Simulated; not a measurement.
An input:

```yaml
crystal:
  lattice:
    - [-2.5771916177, 2.5771916177, 2.5771916177]
    - [2.5771916177, -2.5771916177, 2.5771916177]
    - [2.5771916177, 2.5771916177, -2.5771916177]
  atoms:
    - { symbol: K, position: [0.0, 0.0, 0.0] }
hamiltonian:
  xc: pbesol
  pseudopotentials:
    kind: paw
    paw:
      K: "pseudopotentials/K.paw"
basis:
  ecutwfc: 420
  fft_grid_basis: typed
kpoints:
  mp_grid: { grid: [14, 14, 14], shift: [0, 0, 0] }
magnetization:
  spin_polarized: false
scf:
  occupations: { method: fermi_dirac, width: 0.1 }
output:
  stress: true
```

and its output:

```
Warning: the record states the generating functional pbe (its physics header spells it `PBE`), which answers neither for hamiltonian.xc's functional nor for the pbesol family's — results may be inconsistent (PPs are generated against a specific XC)
Engine: dft, x86_64-unknown-linux-gnu
Pseudopotentials: kind: paw
Pseudopotential: K, paw, valence charge 9, recommended cutoff 420 eV (normal) 
Functional definition: PBEsol
  exchange = pbesol_x
  correlation = pbesol_c
Crystal: 1 atoms, lattice volume = 68.470 Å³
Basis set: ecut = 420 eV, 1409 PW (Γ)
Bands: 9, of which v1, the nominal top of the filled ones, is band 5 counted from 1 (4 counted from 0)
Symmetry: 48 space group operations
Space group: Im-3m (ITA 229), of the structure as read, at distance tolerance 4.1e-5 Å
k-points: 104 of 2744
Non-local potential: K, projectors of the file, l = 0: 3, l = 1: 2, l = 2: 2
PAW form: soft (Blöchl's): semilocal exchange-correlation on the pseudo side does not see the compensation charge
PAW frozen core: K, regenerated for the run's functional, and the local potential with it (the file was generated under x = pbe(κ = 0.804, μ = 0.2195149727645171), c = pbe(β = 0.06672455060314922))
PAW one-centre angular grid: K, 110 points (default); XC on 64 Gauss nodes
Initial density: superposition of atomic densities (neutral atoms: chi_scale 0, normalization atom), corrected by the library's trained network
Initial wavefunctions: pseudopotential atomic-orbital guess
Functional: x = pbesol(κ = 0.804, μ = 0.12345679012345678), c = pbesol(β = 0.046)
SCF iter   1: F=—  HF=-1516.040005 eV  |F-HF|=—  |Δ(HF+E_count)|=         —  Δρ=1.28e-3  dr2=6.38e-4  ethr=1.77e-3  ⟨swp⟩=5.1  Hψ=6808  notcnv=0
SCF iter   2: F=—  HF=-1516.039586 eV  |F-HF|=—  |Δ(HF+E_count)|=   4.19e-4  Δρ=5.42e-4  dr2=8.32e-5  ethr=7.09e-6  ⟨swp⟩=2.1  Hψ=2125  notcnv=0
SCF iter   3: F=—  HF=-1516.039575 eV  |F-HF|=—  |Δ(HF+E_count)|=   1.16e-5  Δρ=1.54e-4  dr2=1.12e-5  ethr=9.24e-7  ⟨swp⟩=1.8  Hψ=1198  notcnv=0
SCF iter   4: F=—  HF=-1516.039574 eV  |F-HF|=—  |Δ(HF+E_count)|=   6.64e-7  Δρ=3.28e-5  dr2=5.82e-7  ethr=1.24e-7  ⟨swp⟩=2.5  Hψ=1360  notcnv=0
iter 5 did not close the SCF: its close was put off for the readings that it lacked (scf_convergence_deferred on its scf_iter line)
SCF iter   5: F=-1516.039575 eV  HF=-1516.039575 eV  |F-HF|=8.67e-9  |Δ(HF+E_count)|=   5.05e-7  Δρ=3.18e-6  dr2=4.65e-9  ethr=6.46e-9  ⟨swp⟩=1.6  Hψ=1000  notcnv=0
SCF iter   6: F=-1516.039575 eV  HF=-1516.039575 eV  |F-HF|=2.99e-10  |Δ(HF+E_count)|=   9.70e-9  Δρ=6.68e-7  dr2=2.95e-10  ethr=5.16e-11  ⟨swp⟩=1.0  Hψ=2777  notcnv=0
SCF 1 converged in 6 iterations: F = -1516.039575 eV  dr2 = 2.95e-10
SCF converged after 6 iterations
Free energy (F): -1516.039575 eV
Harris-Foulkes:  -1516.039575 eV  (|F-HF|=2.99e-10)
Internal energy: -1516.014780 eV  (E = F + TS)
E sigma→0 (E₀):  -1516.027177 eV
Entropy (-TS):   -0.024795 eV (-24.795 meV/atom)
Fermi energy:    2.008958 eV
--- Per-component energies (eV) ---
  E_band       = -139.594822
  E_kinetic    = 252.061449
  E_local      = -738.508204  (includes V_loc(G=0)·N_el)
  E_nonlocal   = 13.849324
  E_hartree    = 262.101794
  E_xc         = -132.046820
  E_vxc        = -161.769854  (∫ρ·V_xc dr)
  E_paw        = -761.824114  (= ΣΔE_a)
  E_vpaw       = -29.431240  (= ΣTr[D̂ρ^β])
  E_aug_tail   = -0.000003  (compensation charges beyond the density's cutoff)
  E_ewald      = -411.756092
  E_core_change = 0.107885  (= ΣΔE_core)
  E_smearing   = -0.024795  (= −TS)
  E_closure    = 0.000000  (closes the sum)
  Σ components = -1516.039575   (vs F -1516.039575, Δ=0.00e0)
--- Stress (GPa, compression-positive) ---
        0.148041       0.000000       0.000000
       -0.000000       0.148041       0.000000
        0.000000       0.000000       0.148041
  P = ⅓ Tr σ = 0.1480 GPa (1.480 kbar)
```

Run time: the PBEsol equation of state behind this needed 4.1 s of wall time on one thread (processor not recorded). The program was a development build.
